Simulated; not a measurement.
Ga2AsN as one 8-atom ordering (P3m1) on the wurtzite lattice, relaxed with r2SCAN. The symmetry is P3m1 (No. 156, trigonal); conventional cell a = 3.599 Å, c = 11.878 Å, 16.66 Å³ an atom. Around N lie 4 Ga at 1.94–2.14 Å; around As lie 4 Ga at 2.34–2.41 Å; around N lie 4 Ga at 1.95–2.14 Å; around As lie 4 Ga at 2.32–2.46 Å; around Ga lie 4 N at 1.94–2.14 Å; around Ga lie 4 As at 2.32–2.41 Å; around Ga lie 1 N at 1.95 Å and 3 As at 2.34 Å; around Ga lie 3 N at 2.14 Å and 1 As at 2.46 Å.

```
N As Ga
1.0
     3.59898    0.00000    0.00000
    -1.79949    3.11681    0.00000
     0.00000    0.00000   11.87837
N As Ga
2 2 4
Direct
  0.66667 0.33333 0.97774
  0.33333 0.66667 0.77155
  0.66667 0.33333 0.51746
  0.33333 0.66667 0.22708
  0.66667 0.33333 0.81460
  0.66667 0.33333 0.31454
  0.33333 0.66667 0.60717
  0.33333 0.66667 0.01986
```

The questions ask for values computed with a PAW code on this geometry. The cell comes from a prototype generator: it can be a known phase or a hypothetical one. No magnetic order is allowed.

(1) What gap does PBE give, and where are the band edges?

(2) Estimate the gap with PBE+SOC on 12×12×2.

(3) How does the gap change from PBE to r2SCAN (12×12×2)?

(4) What do these levels agree on?

Answers

(1) With PBE the bands overlap by 0.26 eV (counted from 1, band 46 peaks at A–L (0.20 of the way from A) and band 47 bottoms out at K–Γ (0.75 of the way from K)): no gap.

(2) With PBE+SOC the bands overlap by 0.27 eV (counted from 1, band 92 peaks at A–L (0.20 of the way from A) and band 93 bottoms out at K–Γ (0.75 of the way from K)): no gap.

(3) With r2SCAN the bands overlap by 0.17 eV (counted from 1, band 46 peaks at A–L (0.17 of the way from A) and band 47 bottoms out at K–Γ (0.75 of the way from K)): no gap.

(4) No level opens a gap, but no hybrid is among them, and semilocal functionals can close a real gap.

Only the levels marked +SOC include spin-orbit coupling.

Where bands overlap the cell is a metal at that level, and these k meshes limit energies, forces and stress. Overlaps of a few tenths of an eV in semilocal functionals can be an artefact that a hybrid or GW lifts.

Where an edge lies off the special points, it is a point of the mesh or the k point where a search put PBE's edge or least direct gap, reused for the other functionals, whose own edges may lie a little apart; PBE's own value is read along its path and can be a few hundredths of an eV high.

Cost: 5 timed runs behind this (inputs of 8 atoms) took 16 to 89 s of wall time each (median 76 s), on 4 threads of Arm Neoverse V2. Of these: PBE band structure, 16 s; r2SCAN single point, 19 s; r2SCAN relaxation, 76 s; PBE relaxation, 78 s. Launch command: `dft run input.yaml --threads 4 --pin off --max-ram 6451MiB --backend cpu --events-out ev --progress --plain --runs-dir out`. This isn't a like-for-like benchmark. The hosts were shared with other jobs. The program was a development build.
